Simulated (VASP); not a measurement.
# Ir: training a force field on the fly

Ir, Fm-3m (no. 225), 32 atoms in the cell. PBE, machine-learned force field trained on the fly; PAW potentials Ir (PBE set).

## Input

INCAR.step1:
```
SYSTEM = Ir
PREC     = Normal         ! precision mode
ENCUT    = 240            ! plane-wave cutoff, eV
EDIFF    = 1E-5           ! SCF threshold, eV
LREAL    = Auto         
ALGO     = Fast           ! electronic algorithm
NELMIN   = 4            
NELM     = 100            ! most SCF steps
ISYM     = 0            
ISMEAR   = 1              ! smearing method
SIGMA    = 0.2            ! smearing width, eV
LWAVE    = .FALSE.        ! write WAVECAR
LCHARG   = .FALSE.        ! write CHGCAR
IBRION   = 0              ! ionic algorithm
ISIF     = 2              ! what is computed and relaxed
TEBEG    = 1800         
POTIM    = 2.0            ! step
RANDOM_SEED= 752719 0 0   
MDALGO   = 1            
ANDERSEN_PROB= 0.1          
NSW      = 80             ! ionic steps
ML_LMLFF = .TRUE.       
ML_MODE  = train        
ML_CTIFOR= 1E-6         
ML_ICRITERIA= 0            
ML_NMDINT= 1             
```

INCAR.step2, as INCAR.step1 but for:
```
- TEBEG = 1800
- RANDOM_SEED = 752719 0 0
- MDALGO = 1
- ANDERSEN_PROB = 0.1
- NSW = 80
- ML_CTIFOR = 1E-6
- ML_ICRITERIA = 0
- ML_NMDINT = 1
+ TEBEG = 1080
+ RANDOM_SEED = 413433 0 0
+ MDALGO = 3
+ LANGEVIN_GAMMA = 10
+ NSW = 1500
+ TEEND = 2250
+ ML_CTIFOR = 0.02
```

INCAR.step3:
```
SYSTEM = Ir
PREC     = Normal         ! precision mode
ENCUT    = 240            ! plane-wave cutoff, eV
EDIFF    = 1E-5           ! SCF threshold, eV
LREAL    = Auto         
ALGO     = Fast           ! electronic algorithm
NELMIN   = 4            
NELM     = 100            ! most SCF steps
ISYM     = 0            
ISMEAR   = 1              ! smearing method
SIGMA    = 0.2            ! smearing width, eV
LWAVE    = .FALSE.        ! write WAVECAR
LCHARG   = .FALSE.        ! write CHGCAR
ML_LMLFF = .TRUE.       
ML_MODE  = refit         
```

INCAR.step4, as INCAR.step3 but for:
```
- EDIFF = 1E-5
- LREAL = Auto
- ALGO = Fast
- NELMIN = 4
- NELM = 100
- ML_MODE = refit
+ ML_MODE = run
+ NWRITE = 2
+ IBRION = -1
+ NSW = 0
```

INCAR.step5:
```
SYSTEM = Ir
PREC     = Normal         ! precision mode
ENCUT    = 240            ! plane-wave cutoff, eV
EDIFF    = 1E-5           ! SCF threshold, eV
LREAL    = Auto         
ALGO     = Fast           ! electronic algorithm
NELMIN   = 4            
NELM     = 100            ! most SCF steps
ISYM     = 0            
ISMEAR   = 1              ! smearing method
SIGMA    = 0.2            ! smearing width, eV
LWAVE    = .FALSE.        ! write WAVECAR
LCHARG   = .FALSE.        ! write CHGCAR
```

INCAR.step6:
```
SYSTEM = Ir
PREC     = Normal         ! precision mode
ENCUT    = 240            ! plane-wave cutoff, eV
ISYM     = 0            
ISMEAR   = 1              ! smearing method
SIGMA    = 0.2            ! smearing width, eV
LWAVE    = .FALSE.        ! write WAVECAR
LCHARG   = .FALSE.        ! write CHGCAR
ML_LMLFF = .TRUE.       
ML_MODE  = run          
NWRITE   = 0            
IBRION   = 2              ! ionic algorithm
NSW      = 300            ! ionic steps
EDIFFG   = -2E-4          ! ionic threshold
ISIF     = 2              ! what is computed and relaxed
```

INCAR.step9, as INCAR.step6 but for:
```
- IBRION = 2
- NSW = 300
- EDIFFG = -2E-4
+ IBRION = 6
+ NFREE = 2
+ POTIM = 0.01
+ NSW = 1
+ PHON_LMC = .TRUE.
+ PHON_NSTRUCT = -1
```

KPOINTS.step1:
```
k-points
0
Monkhorst-Pack
  2 2 2
```

KPOINTS.step4:
```
k-points
0
Gamma
  1 1 1
```

POSCAR.step1:
```
Ir
1.0
    7.6624000000      0.0000000000      0.0000000000
    0.0000000000      7.6624000000      0.0000000000
    0.0000000000      0.0000000000      7.6624000000
Ir
32
Direct
    0.0081947000      0.0152887200     -0.0106972500
    0.0057246300     -0.0052380800      0.4943721200
   -0.0010397600      0.5054423900     -0.0002097900
    0.0096084200      0.4990936700      0.4882241200
    0.5038169100     -0.0063543900      0.0062510500
    0.5059627400      0.0029712400      0.4982005100
    0.5097492800      0.5026055500     -0.0015163300
    0.4992862800      0.5032515700      0.5009942700
    0.0089868200      0.2582803700      0.2438960500
   -0.0074494200      0.2514279700      0.7550032900
    0.0007527700      0.7554821800      0.2566682900
   -0.0020710600      0.7541433000      0.7444187100
    0.4970718600      0.2554555500      0.2500211000
    0.4931140800      0.2441201700      0.7567930100
    0.5039365000      0.7467759700      0.2452666200
    0.4914930900      0.7613860100      0.7508202200
    0.2589694500      0.0034862200      0.2466032500
    0.2442688600      0.0038262200      0.7490315800
    0.2577665100      0.5061391400      0.2515054300
    0.2344212100      0.5027955000      0.7477081900
    0.7490792300     -0.0101359400      0.2417539700
    0.7489402200     -0.0062517900      0.7445357300
    0.7503937100      0.5044070700      0.2324015500
    0.7551344300      0.5013499100      0.7406775100
    0.2453695600      0.2392441300     -0.0018364200
    0.2511973800      0.2552608900      0.5070735400
    0.2369810000      0.7501898900     -0.0083830900
    0.2419737600      0.7529048800      0.4997888200
    0.7499665600      0.2407201000     -0.0064377400
    0.7555604700      0.2611357000      0.5050697100
    0.7588470900      0.7642738900     -0.0031227700
    0.7510353100      0.7560896000      0.5073432300
```

Commands (each step's output is kept before the next begins):
```
cat potpaw_PBE.64/Ir/POTCAR > POTCAR
cp INCAR.step1 INCAR
cp KPOINTS.step1 KPOINTS
cp POSCAR.step1 POSCAR
mpirun -np 8 vasp_std > vasp.out
cp ML_ABN ../ML_AB
cp CONTCAR POSCAR
cp ../ML_AB ML_AB
cp INCAR.step2 INCAR
mpirun -np 8 vasp_std > vasp.out
cp ML_ABN ../ML_AB
cp CONTCAR POSCAR
cp ../ML_AB ML_AB
cp INCAR.step3 INCAR
mpirun -np 8 vasp_std > vasp.out
cp ML_FFN ../ML_FF
cp ../ML_FF ML_FF
rm ML_AB
cp INCAR.step4 INCAR
cp KPOINTS.step4 KPOINTS
mpirun -np 8 vasp_gam > vasp.out
cp INCAR.step5 INCAR
cp KPOINTS.step1 KPOINTS
mpirun -np 8 vasp_std > vasp.out
cp INCAR.step6 INCAR
cp KPOINTS.step4 KPOINTS
cp POSCAR.step1 POSCAR
mpirun -np 8 vasp_gam > vasp.out
cp CONTCAR ../POSCAR.min
cp CONTCAR POSCAR
cp INCAR.step5 INCAR
cp KPOINTS.step1 KPOINTS
mpirun -np 8 vasp_std > vasp.out
cp INCAR.step4 INCAR
cp KPOINTS.step4 KPOINTS
mpirun -np 8 vasp_gam > vasp.out
cp INCAR.step9 INCAR
mpirun -np 8 vasp_gam > vasp.out
cp DYNMATFULL ../DYNMATFULL
```

## Result

- Force error of the fit (eV/Å): 0.100
- Energy error of the fit (eV/atom): 0.0012
- DFT steps: 133

The training runs are MD at 1080 to 2250 K, 3.2 ps in all.

Between the last frame of the training run and the structure relaxed on the force field, the force field gives 7.857 eV and DFT 7.671 eV.

So the force field is off by 0.19 eV there.

ML_LOGFILE.step1:
```
# STATUS This line describes the overall status of each step.
# STATUS
# STATUS nstep ..... MD time step or input structure counter
# STATUS state ..... One-word description of step action
# STATUS             - "accurate"  (1) : Errors are low, force field is used
# STATUS             - "threshold" (2) : Errors exceeded threshold, structure is sampled from ab initio
# STATUS             - "learning"  (3) : Stored configurations are used for training force field
# STATUS             - "critical"  (4) : Errors are high, ab initio sampling and learning is enforced
# STATUS             - "predict"   (5) : Force field is used in prediction mode only, no error checking
# STATUS             - "predfast"  (6) : Prediction mode only, no error checking, no error estimates
# STATUS             - "interval"  (7) : Errors exceeded threshold, but too close to last sampling (ML_NMDINT)
# STATUS is ........ Integer representation of above one-word description (integer in parenthesis)
# STATUS doabin .... Perform ab initio calculation (T/F)
# STATUS iff ....... Force field available (T/F, False after startup hints to possible convergence problems)
[... 34 lines left out ...]
BEEF                   77   1.37084543E-05   1.58084565E-02   7.56950981E-03   1.00000000E-06   3.44285535E-01   2.35373625E-01
BEEF                   78   1.37056282E-05   1.58890886E-02   7.45085675E-03   1.00000000E-06   3.36443185E-01   2.31115439E-01
BEEF                   79   1.31866739E-05   1.62980844E-02   7.43636538E-03   1.00000000E-06   3.35301860E-01   2.31974611E-01
BEEF                   80   1.33323251E-05   1.68439626E-02   7.51677953E-03   1.00000000E-06   3.33445670E-01   2.36647758E-01
ERR                    77   7.28347051E-04   9.66295426E-02   1.55794527E+00
ERR                    78   7.96986769E-04   9.60930017E-02   1.62874911E+00
ERR                    79   7.81794148E-04   9.59862587E-02   1.49344186E+00
ERR                    80   7.96800590E-04   9.74791956E-02   1.64499388E+00
```

ML_LOGFILE.step2:
```
# STATUS This line describes the overall status of each step.
# STATUS
# STATUS nstep ..... MD time step or input structure counter
# STATUS state ..... One-word description of step action
# STATUS             - "accurate"  (1) : Errors are low, force field is used
# STATUS             - "threshold" (2) : Errors exceeded threshold, structure is sampled from ab initio
# STATUS             - "learning"  (3) : Stored configurations are used for training force field
# STATUS             - "critical"  (4) : Errors are high, ab initio sampling and learning is enforced
# STATUS             - "predict"   (5) : Force field is used in prediction mode only, no error checking
# STATUS             - "predfast"  (6) : Prediction mode only, no error checking, no error estimates
# STATUS             - "interval"  (7) : Errors exceeded threshold, but too close to last sampling (ML_NMDINT)
# STATUS is ........ Integer representation of above one-word description (integer in parenthesis)
# STATUS doabin .... Perform ab initio calculation (T/F)
# STATUS iff ....... Force field available (T/F, False after startup hints to possible convergence problems)
[... 34 lines left out ...]
BEEF                 1497   1.23067815E-05   2.10578768E-02   9.19607159E-03   3.35411588E-02   4.38535491E-01   3.26228553E-01
BEEF                 1498   1.24024010E-05   2.17144350E-02   9.27043750E-03   3.35411588E-02   4.41314648E-01   3.24940175E-01
BEEF                 1499   1.25977463E-05   2.24404570E-02   9.33856486E-03   3.35411588E-02   4.44816651E-01   3.24869687E-01
BEEF                 1500   1.24666881E-05   2.31590719E-02   9.36249366E-03   3.35411588E-02   4.45478049E-01   3.23253730E-01
ERR                   869   1.19107623E-03   1.00810205E-01   1.99670981E+00
ERR                   970   1.29227056E-03   1.01733302E-01   2.04764745E+00
ERR                  1227   1.34805061E-03   1.03222810E-01   2.15203770E+00
ERR                  1390   1.31187265E-03   1.04494214E-01   2.25472649E+00
```

ML_LOGFILE.step3:
```
# STATUS This line describes the overall status of each step.
# STATUS
# STATUS nstep ..... MD time step or input structure counter
# STATUS state ..... One-word description of step action
# STATUS             - "accurate"  (1) : Errors are low, force field is used
# STATUS             - "threshold" (2) : Errors exceeded threshold, structure is sampled from ab initio
# STATUS             - "learning"  (3) : Stored configurations are used for training force field
# STATUS             - "critical"  (4) : Errors are high, ab initio sampling and learning is enforced
# STATUS             - "predict"   (5) : Force field is used in prediction mode only, no error checking
# STATUS             - "predfast"  (6) : Prediction mode only, no error checking, no error estimates
# STATUS             - "interval"  (7) : Errors exceeded threshold, but too close to last sampling (ML_NMDINT)
# STATUS is ........ Integer representation of above one-word description (integer in parenthesis)
# STATUS doabin .... Perform ab initio calculation (T/F)
# STATUS iff ....... Force field available (T/F, False after startup hints to possible convergence problems)
[... 19 lines left out ...]
# BEEF bee_max_stress ... Bayesian error estimate of stresses (max) (kB)
# BEEF bee_ave_stress ... Bayesian error estimate of stresses (average) (kB)
# BEEF              nstep       bee_energy    bee_max_force    bee_ave_force        threshold   bee_max_stress   bee_ave_stress
# BEEF                  2                3                4                5                6                7                8
# SPRSC This line shows the results of sparsification regarding the number
# SPRSC of reference structures and local reference configurations.
# SPRSC
STATUS                  0  learning  3      T      F         0         0
STATUS                  1  accurate  1      F      T         1         1
SPRSC                   0       133       133 Ir       127       127
ERR                     0   1.18425853E-03   9.98210567E-02   2.25736793E+00
```

VASP 6.6.1 took 963 s on 8 cores (AMD EPYC 9R45 (Zen 5)), a shared host.
